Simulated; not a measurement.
Computed with DFT PBE, scalar-relativistic, plane waves, PAW. Settings: cutoff 420 eV, Γ-centred meshes spaced at most about 0.3 Å⁻¹, and about 0.25 Å⁻¹ or finer for metals (2π included), Gaussian smearing. No spin polarisation.

These are static total energies at zero pressure.

Compare these two cells of LuF, each relaxed at this level.

1.

Space group P6/mmm (No. 191). a = 3.584 Å, b = 3.584 Å, c = 4.277 Å, α = 90.00°, β = 90.00°, γ = 120.00°
```tsv
atom	site	symmetry	x	y	z
Lu	1b	6/mmm	0.0000	0.0000	0.5000
F	1a	6/mmm	0.0000	0.0000	0.0000
```

2.

Space group R-3m:H (No. 166). a = 3.495 Å, b = 3.495 Å, c = 24.914 Å, α = 90.00°, β = 90.00°, γ = 120.00°
```
atom  site  symmetry       x       y       z
  Lu    6c        3m  0.0000  0.0000  0.1120
   F    6c        3m  0.3333  0.6667  0.0639
```

Task: Which would you expect to be lower, and how large is the difference?

Result: They are level within the accuracy (under 1 meV/atom apart). Cell 1 has space group P6/mmm (No. 191), 23.8 Å³/atom and no gap on its mesh; cell 2 has space group R-3m (No. 166), 22.0 Å³/atom and no gap. Counting F atoms around Lu (those within 1.25 times the shortest such distance or 1.15 times the sum of covalent radii, 1.27 where that leaves under three), cell 1 has Lu 2 and cell 2 has Lu 3. Both come from invented guesses. The lowest form computed isn't among them: it has space group Pmmn (No. 59), 18.4 Å³/atom and lies 122 meV/atom below the best shown.

For metals, differences of a few meV/atom aren't resolved. Cells relaxed within their symmetry can be saddle points. Some structure types and database cells were kept out of the candidates from the start, so a known form may be missing.
